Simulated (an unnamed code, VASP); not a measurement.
# One calculation of PtS, two programs

```
Pt S
1.0
     0.00000    2.70742    2.70742
     2.70742    0.00000    2.70742
     2.70742    2.70742    0.00000
Pt S
1 1
Direct
  0.00000 0.00000 0.00000
  0.25000 0.25000 0.25000
```

Alike in both runs: functional PBE; k mesh 12 × 12 × 12; occupations fermi-dirac, width 0.03 eV; no spin polarisation.

The unnamed code relaxed the structure, and its values are those at the end. VASP's run is a single point on that final structure, the one shown.

|  | VASP | unnamed code |
| --- | --- | --- |
| version | VASP 6.6.1 | unnamed code |
| potentials or method | VASP PAW PBE potentials, release 64 (Pt, S) | PAW with the unnamed code's default frozen-core files, scalar-relativistic |
| plane-wave cutoff (eV) | 520 | 420 |
| valence electrons in the cell | 16 | 24 |

The unnamed code gave:

| Item | Value |
| --- | --- |
| pressure (GPa) | 0.0 |

Problem. Which values does VASP return?

Solution. Pressure (GPa): -0.1.

The two sets of potentials don't hold the same shells in valence.

Spin-orbit coupling is left out, which matters for the levels of Pt.

Cost of the runs:

|  | unnamed code | VASP |
| --- | --- | --- |
| wall time | 12 s | not given |
| run on | 1 thread | 1 core |
| processor | not recorded | Intel Xeon 6975P-C (Granite Rapids) |
| launch command | `dft run input.yaml --threads 1 --pin off --max-ram 2048MiB --backend cpu --events-out ev --progress --plain --runs-dir out` | `mpirun -np 1 vasp_std > vasp.out` |

Each run was timed once on a host shared with other jobs, which can slow it. The unnamed code's time covers its whole relaxation, of 3 steps. The unnamed code was a development build. These times show the scale of the cost.
